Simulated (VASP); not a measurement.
# NbN in VASP: relaxation of the atoms with LDA

Aim: the relaxation of the atoms of NbN with LDA.

Program: VASP 6.6.1. These are calculated values, not measurements. Logs are shortened: lines on timing, memory, paths and dates and some standing lists are left out, and cuts for length are marked.

### Step 1. The slab as given

The cell holds a slab with vacuum, 8 atoms: a = 3.080 Å, b = 3.080 Å, c = 25.453 Å, α = 90.00°, β = 90.00°, γ = 90.00°.

The cell was built by a generator and needn't be a form met in nature.

### Step 2. Relaxation of the atoms, LDA

INCAR reads:

```
SYSTEM = NbN
  PREC = Accurate
  ENCUT = 520
  EDIFF = 1E-7
  ISMEAR = 1
  SIGMA = 0.1
  LREAL = .FALSE.
  LASPH = .TRUE.
  NELM = 120
  ALGO = Normal
  ISIF = 2
  LWAVE = .FALSE.
  LCHARG = .FALSE.
  LDIPOL = .TRUE.
  IDIPOL = 3
  DIPOL = 0.5 0.5 0.500
  IBRION = 2
  NSW = 90
  EDIFFG = -0.02
  KPAR = 2
```

KPOINTS reads:

```
Automatic mesh
0
G
  11 11 1
  0 0 0
```

POSCAR reads:

```
NbN
1.0
    3.0797753300      0.0000000000      0.0000000000
    0.0000000000      3.0797753300      0.0000000000
    0.0000000000      0.0000000000     25.4529409300
Nb N
4 4
Selective dynamics
Direct
    0.0000000000      0.0000000000      0.3716613900  F F F
    0.5000000000      0.5000000000      0.4572204600  T T T
    1.0000000000      1.0000000000      0.5427795400  T T T
    0.5000000000      0.5000000000      0.6283386100  T T T
    0.5000000000      0.5000000000      0.3716613900  F F F
    0.0000000000      1.0000000000      0.4572204600  T T T
    0.5000000000      0.5000000000      0.5427795400  T T T
    0.0000000000      1.0000000000      0.6283386100  T T T
```

Potentials or basis: VASP PAW LDA potentials, release 64 (Nb_sv, N).

Launch:

```console
$ cat potpaw_LDA.64/Nb_sv/POTCAR potpaw_LDA.64/N/POTCAR > POTCAR
$ mpirun -np 2 vasp_std > vasp.out
```

OUTCAR:

```text
SYSTEM = NbN
   PREC = Accurate
   ENCUT = 520
   EDIFF = 1E-7
   ISMEAR = 1
   LREAL = .FALSE.
   LASPH = .TRUE.
   NELM = 120
   ISIF = 2
   IBRION = 2
   NSW = 90
   EDIFFG = -0.02

 ion  position               nearest neighbor table
   1  0.000  0.000  0.372-   6 2.18   5 2.18   5 2.18   5 2.18   5 2.18
   2  0.500  0.500  0.457-   5 2.18   6 2.18   6 2.18   6 2.18   6 2.18   7 2.18
   3  0.000  0.000  0.543-   8 2.18   7 2.18   7 2.18   7 2.18   7 2.18   6 2.18
   4  0.500  0.500  0.628-   7 2.18   8 2.18   8 2.18   8 2.18   8 2.18
   5  0.500  0.500  0.372-   2 2.18   1 2.18   1 2.18   1 2.18   1 2.18
   6  0.000  0.000  0.457-   1 2.18   2 2.18   2 2.18   2 2.18   2 2.18   3 2.18
   7  0.500  0.500  0.543-   4 2.18   3 2.18   3 2.18   3 2.18   3 2.18   2 2.18
   8  0.000  0.000  0.628-   3 2.18   4 2.18   4 2.18   4 2.18   4 2.18

  LATTYP: Found a simple tetragonal cell.
 ALAT       =     3.0797753300
 C/A-ratio  =     8.2645447160

  Lattice vectors:

 A1 = (   3.0797753300,   0.0000000000,   0.0000000000)
 A2 = (   0.0000000000,   3.0797753300,   0.0000000000)
 A3 = (   0.0000000000,   0.0000000000,  25.4529409300)

Analysis of symmetry for initial positions (statically):
=====================================================================
 Subroutine PRICEL returns:
 Original cell was already a primitive cell.

 Routine SETGRP: Setting up the symmetry group for a
 simple tetragonal supercell.

 Subroutine GETGRP returns: Found 16 space group operations
 (whereof  8 operations were pure point group operations)
 out of a pool of 16 trial point group operations.

The static configuration has the point symmetry C_4v.
 The point group associated with its full space group is D_4h.

Analysis of symmetry for dynamics (positions and initial velocities):
=====================================================================
 Subroutine PRICEL returns:
 Original cell was already a primitive cell.

 Routine SETGRP: Setting up the symmetry group for a
 simple tetragonal supercell.

 Subroutine GETGRP returns: Found 16 space group operations
 (whereof  8 operations were pure point group operations)
 out of a pool of 16 trial point group operations.

The dynamic configuration has the point symmetry C_4v.
 The point group associated with its full space group is D_4h.

Analysis of constrained symmetry for selective dynamics:
=====================================================================
 Subroutine PRICEL returns:
 Original cell was already a primitive cell.

 Routine SETGRP: Setting up the symmetry group for a
 simple tetragonal supercell.

 Subroutine GETGRP returns: Found  8 space group operations
 (whereof  8 operations were pure point group operations)
 out of a pool of 16 trial point group operations.

The constrained configuration has the point symmetry C_4v.

 Subroutine INISYM returns: Found  8 space group operations
 (whereof  8 operations are pure point group operations),
 and found     1 'primitive' translations

----------------------------------------------------------------------------------------

                                     Primitive cell

  volume of cell :     241.4216

  direct lattice vectors                    reciprocal lattice vectors
     3.079775330  0.000000000  0.000000000     0.324699010  0.000000000  0.000000000
     0.000000000  3.079775330  0.000000000     0.000000000  0.324699010  0.000000000
     0.000000000  0.000000000 25.452940930     0.000000000  0.000000000  0.039288191

  length of vectors
     3.079775330  3.079775330 25.452940930     0.324699010  0.324699010  0.039288191

  position of ions in fractional coordinates (direct lattice)
[... 41 lines left out ...]
 Subroutine IBZKPT returns following result:
 ===========================================

 Found     21 irreducible k-points:

 Following reciprocal coordinates:
            Coordinates               Weight
  0.000000  0.000000  0.000000      1.000000
  0.090909  0.000000  0.000000      4.000000
  0.181818  0.000000  0.000000      4.000000
  0.272727  0.000000  0.000000      4.000000
  0.363636  0.000000  0.000000      4.000000
  0.454545  0.000000  0.000000      4.000000
[... 13 lines left out ...]
  0.454545  0.363636  0.000000      8.000000
  0.454545  0.454545  0.000000      4.000000
   k-points           NKPTS =     21   k-points in BZ     NKDIM =     21   number of bands    NBANDS=     43
   number of dos      NEDOS =    301   number of ions     NIONS =      8
   total plane-waves  NPLWV = 110592
   dimension x,y,z NGX =    24 NGY =   24 NGZ =  192
   dimension x,y,z NGXF=    48 NGYF=   48 NGZF=  384
   ions per type =               4   4
   NGX,Y,Z   is equivalent  to a cutoff of  12.96, 12.96, 12.54 a.u.
   NGXF,Y,Z  is equivalent  to a cutoff of  25.91, 25.91, 25.08 a.u.
 SYSTEM =  NbN
   PREC   = accura    normal or accurate (medium, high low for compatibility)
   ISTART =      0    job   : 0-new  1-cont  2-samecut
   ICHARG =      2    charge: 1-file 2-atom 10-const
   ISPIN  =      1    spin polarized calculation?
   LNONCOLLINEAR =      F non collinear calculations
   LSORBIT =      F    spin-orbit coupling
   LASPH  =      T    aspherical Exc in radial PAW
   ENCUT  =  520.0 eV  38.22 Ry    6.18 a.u.   5.73  5.73 47.33*2*pi/ulx,y,z
   NELM   =    120;   NELMIN=  2; NELMDL= -5     # of ELM steps
   EDIFF  = 0.1E-06   stopping-criterion for ELM
   LREAL  =      F    real-space projection
   EDIFFG = -.2E-01   stopping-criterion for IOM
   NSW    =     90    number of steps for IOM
   IBRION =      2    ionic relax: 0-MD 1-quasi-New 2-CG
   NFREE  =      1    steps in history (QN), initial steepest desc. (CG)
   ISIF   =      2    stress and relaxation
   ISYM   =      2    0-nonsym 1-usesym 2-fastsym
   POTIM  = 0.5000    time-step for ionic-motion
   TEBEG  =    0.0;   TEEND  =   0.0 temperature during run
   PSTRESS=    0.0 pullay stress
   NELECT =      72.0000    total number of electrons
   NUPDOWN=      -1.0000    fix difference up-down
   EMIN   =  10.00;   EMAX   =-10.00  energy-range for DOS
   EFERMI =   0.00;   METHOD = LEGACY
   ISMEAR =     1;   SIGMA  =   0.10  broadening in eV -4-tet -1-fermi 0-gaus
   EFERMI_NEDOS =   21; number of points for ismear=-14 and -15
   IALGO  =     38    algorithm
   IMIX   =      4    mixing-type and parameters
     AMIX     =   0.40;   BMIX     =  1.00
     AMIX_MAG =   1.60;   BMIX_MAG =  1.00
  volume/ion in A,a.u.               =      30.18       203.65
  Fermi-wavevector in a.u.,A,eV,Ry     =   1.093772  2.066930 16.277169  1.196338
  Thomas-Fermi vector in A             =   2.230064
   LORBIT       =      0    0 simple, 1 ext, 2 COOP (PROOUT), +10 PAW based schemes
   GGA     = CA    functional components
   LHFCALC =     F    Hartree Fock is set to
   AEXX    =    0.0000 exact exchange contribution
   IVDW    =     0    specifies the selected vdW correction
   LEPSILON=     F    determine dielectric tensor
   LRPA    =     F    only Hartree local field effects (RPA)
 conjugate gradient relaxation of ions
 non-spin polarized calculation
 Methfessel and Paxton  Order N= 1 SIGMA  =   0.10
  energy-cutoff  :      520.00
  volume of cell :      241.42
 maximum number of plane-waves:      6540
 NGX is ok and might be reduce to    24
   NGX = 11   NGY = 11   NGZ = 95

--------------------------------------- Ionic step        1  -------------------------------------------

 number of electron      71.9999981 magnetization

 Free energy of the ion-electron system (eV)
  ---------------------------------------------------
  ext. energy  EPLUGINS =         0.00000000
  ---------------------------------------------------
  free energy    TOTEN  =       -89.05329865 eV

  energy without entropy =      -89.05279890  energy(sigma->0) =      -89.05313206

------------------------ aborting loop because EDIFF is reached ----------------------------------------

  FORCE on cell =-STRESS in cart. coord.  units (eV):
  Direction    XX          YY          ZZ          XY          YZ          ZX
  --------------------------------------------------------------------------------------
  -------------------------------------------------------------------------------------
  Total       -7.4063468     -7.4063468     -3.1569415      0.0000000      0.0000000      0.0000000
  in kB      -49.1517049    -49.1517049    -20.9508225      0.0000000      0.0000000      0.0000000
  external PRESSURE =     -39.7514108 kB  Pullay stress =       0.0000000 kB
[... 107 lines left out ...]
  FREE ENERGIE OF THE ION-ELECTRON SYSTEM (eV)
  ---------------------------------------------------
  free  energy   TOTEN  =       -89.3687251562 eV

  energy  without entropy=      -89.3668181891  energy(sigma->0) =      -89.36808950

 vacuum level on the upper side and lower side of the slab       (xc-potential included)        -0.169        -0.071

 dipolmoment           0.000000      0.000000      0.004661 electrons x Angstroem

[... ionic steps 4 to 8 ...]

--------------------------------------- Ionic step        9  -------------------------------------------

 number of electron      71.9999988 magnetization

------------------------ aborting loop because EDIFF is reached ----------------------------------------
[... 79 lines left out ...]
--------------------------------------- Ionic step       11  -------------------------------------------

 number of electron      71.9999989 magnetization

 dipolmoment           0.000000      0.000000     -0.006289 electrons x Angstroem

 Free energy of the ion-electron system (eV)
  ---------------------------------------------------
  ext. energy  EPLUGINS =         0.00000000
  ---------------------------------------------------
  free energy    TOTEN  =       -89.43340907 eV

  energy without entropy =      -89.43085153  energy(sigma->0) =      -89.43255656

 E-fermi :   2.4508     XC(G=0):  -5.5618

 val. band max:        2.4429070262   @ k =   0.2727   0.1818   0.0000
 cond. band min:       2.4701545164   @ k =   0.4545   0.1818   0.0000
 fundamental gap:      0.0272474901
 Fermi energy:         2.4508376472

 k-point     1 :       0.0000    0.0000    0.0000
  band No.  band energies     occupation
      1     -53.4998      2.00000
      2     -53.4267      2.00000
      3     -53.3651      2.00000
      4     -53.2408      2.00000
      5     -30.1515      2.00000
      6     -29.9690      2.00000
[... 955 lines left out ...]
     42       5.2706      0.00000
     43       5.3708      0.00000

------------------------ aborting loop because EDIFF is reached ----------------------------------------

 vacuum level on the upper side and lower side of the slab       (xc-potential included)        -0.066         0.051

  FORCE on cell =-STRESS in cart. coord.  units (eV):
  Direction    XX          YY          ZZ          XY          YZ          ZX
  --------------------------------------------------------------------------------------
  -------------------------------------------------------------------------------------
  Total       -7.5761042     -7.5761042     -0.2698168      0.0000000      0.0000000      0.0000000
  in kB      -50.2782881    -50.2782881     -1.7906204      0.0000000      0.0000000      0.0000000
  external PRESSURE =     -34.1157322 kB  Pullay stress =       0.0000000 kB
[... 23 lines left out ...]
  FREE ENERGIE OF THE ION-ELECTRON SYSTEM (eV)
  ---------------------------------------------------
  free  energy   TOTEN  =       -89.4334090742 eV

  energy  without entropy=      -89.4308515270  energy(sigma->0) =      -89.43255656

 reached required accuracy - stopping structural energy minimisation

 vacuum level on the upper side and lower side of the slab         6.039         6.159
```

It took 9.6 min on 2 MPI ranks of Intel Xeon Platinum 8559C (Emerald Rapids), shared host; peak memory 0.36 GiB.

Results:

```
Free energy               : -89.4334 eV
Energy gained by relaxing : 47.5 meV/atom
Ionic steps               : 11
Band gap on the k mesh    : none (metal or under the smearing width)
```

The path:
```csv
step,energy change (eV),largest force (eV/Å),pressure (GPa)
1,0.0000,2.4781,-3.98
2,-0.3150,2.0168,-3.20
3,-0.3154,1.9947,-3.15
4,-0.3619,1.8841,-3.41
5,-0.3710,1.7903,-3.55
6,-0.3767,1.8481,-3.53
7,-0.3794,1.8991,-3.48
8,-0.3800,1.8944,-3.42
9,-0.3800,1.8935,-3.41
10,-0.3801,1.8934,-3.41
11,-0.3801,1.8932,-3.41
```

Final structure:
```yaml
crystal:
  lattice:
    - [3.07978, 0.00000, 0.00000]
    - [0.00000, 3.07978, 0.00000]
    - [0.00000, 0.00000, 25.45294]
  atoms:
    - { symbol: Nb, position: [0.00000, 0.00000, 0.37166] }
    - { symbol: Nb, position: [0.50000, 0.50000, 0.45417] }
    - { symbol: Nb, position: [0.00000, 0.00000, 0.54410] }
    - { symbol: Nb, position: [0.50000, 0.50000, 0.62217] }
    - { symbol: N, position: [0.50000, 0.50000, 0.37166] }
    - { symbol: N, position: [0.00000, 0.00000, 0.45532] }
    - { symbol: N, position: [0.50000, 0.50000, 0.54160] }
    - { symbol: N, position: [0.00000, 0.00000, 0.63379] }
```
